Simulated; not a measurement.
LuTe in the CsCl-type structure: a workflow

Method: PBE, scalar-relativistic; no spin polarisation; PAW, 420 eV, 10×10×10 k-mesh, Gaussian smearing of 0.05 eV. The datasets are the program's generated set soft_2.

The start was a prototype's sites filled with these elements. The Crystallography Open Database lists the compound in space group Fm-3m (rock salt), so this is a trial structure.

Starting cell:

```xyz
2
Lattice="3.6084 0.0000 0.0000 0.0000 3.6084 0.0000 0.0000 0.0000 3.6084" Properties=species:S:1:pos:R:3 pbc="T T T"
Lu    0.0000    0.0000    0.0000
Te    1.8042    1.8042    1.8042
```

The first steps of the search for zero pressure:

| run | level | k-mesh | kind | V (Å³/atom) | P (GPa) | gap on the mesh (eV) |
| --- | --- | --- | --- | --- | --- | --- |
| 1 | PBE | 10×10×10 | fixed cell | 23.49 | 7.8 | metal |
| 2 | PBE | 10×10×10 | fixed cell | 24.71 | 3.4 | metal |

(1) At which volume does PBE reach zero pressure?

Answer:

(1) About 26.0 Å³/atom, about 11 % over the start.

The steps that followed:

| run | level | k-mesh | kind | V (Å³/atom) | P (GPa) | E − E(final) (meV/atom) | gap on the mesh (eV) |
| --- | --- | --- | --- | --- | --- | --- | --- |
| 3 | PBE | 10×10×10 | fixed cell | 25.97 | -0.1 | 0.0 | metal |

The final structure (symmetry read at 0.01 Å). Symmetry: Pm-3m, No. 221, cubic system. Conventional cell: a = 3.731 Å, b = 3.731 Å, c = 3.731 Å, α = 90.00°, β = 90.00°, γ = 90.00°. Lu (site symmetry m-3m) is surrounded by 8 Te at 3.23 Å. Te (site symmetry m-3m) has 8 Lu at 3.23 Å as nearest neighbours. (Shells end 15 % past the nearest neighbour.)

```
atom  site  symmetry       x       y       z
  Lu    1a      m-3m  0.0000  0.0000  0.0000
  Te    1b      m-3m  0.5000  0.5000  0.5000
```

At the final geometry the gap, band path included, is zero (metallic). The equation of state gives B0 = 65 GPa. Against the elements' standard states, run alike and uncorrected, the formation energy is -0.94 eV/atom. 

**What lies behind the numbers.**

The calculation's cell holds 41 valence electrons, an odd number. Without magnetic order each band takes two, so one stays part-filled and the crystal must be a metal. (Only strong correlation, outside this picture, could make a Mott insulator of it.) A formal count (Lu³⁺, Te²⁻) leaves 1 electron a formula unit beyond the anions' closed shells. It goes into the bands above the anion p states, which fits the metal found.

Spin–orbit coupling, which matters for such heavy elements, is left out. Spin polarisation wasn't tried.

Timing: 11 of the runs behind this (PBE single point; inputs of 2 atoms) took 2.3 to 12 s of wall time each (median 2.5 s), on 2 threads of Arm Neoverse V2. Launch command: `dft run input.yaml --threads 2 --pin off --max-ram 2662MiB --backend cpu --events-out ev --progress --plain --runs-dir out`. The hosts were shared, so the times are rough. The program was a development build.
